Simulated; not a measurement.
# Two states of CuO

```
CELL_PARAMETERS angstrom
2.14674 2.14674 0.00000
-2.14674 2.14674 0.00000
0.00000 0.00000 4.29348
ATOMIC_POSITIONS crystal
Cu 0.00000 0.00000 0.00000
Cu 0.50000 0.50000 0.50000
O 0.00000 0.00000 0.50000
O 0.50000 0.50000 0.00000
```

Single point with r2SCAN. Cutoff 500 eV, PAW datasets, 6×6×4 (shifted by 0, 0, 0.5 steps) k mesh, fermi-dirac filling (width 0.1 eV).

State A: Cu1 down, Cu2 up (collinear spin). State B: Cu1 up, Cu2 up, O3 up, O4 up (collinear spin).

Question: Compare the two self-consistent states.

Answer: State B is lower by 12.4 meV an atom at zero smearing; in free energy at this smearing B lies -10.9 meV an atom from A.

```tsv
state	free energy (meV/atom)	largest moment in a small sphere (μB)	net moment (μB/cell)	gap on mesh (eV)	pressure (GPa)	largest force (eV/Å)
A	10.9	0.49	0.00	metal	-12.0	0.00
B	0.0	0.61	1.86	metal	-11.2	0.00
```

Origin: a known structure type with other elements, at an estimated volume, so it need not be a known compound. Caveats: the k mesh is coarse if the cell is a metal; atoms or cell far from equilibrium.

Timing: of two timed runs behind this (inputs of 4 atoms), the shorter took 36 s of wall time and the longer 37 s, on one thread (processor not recorded). The program was a development build.
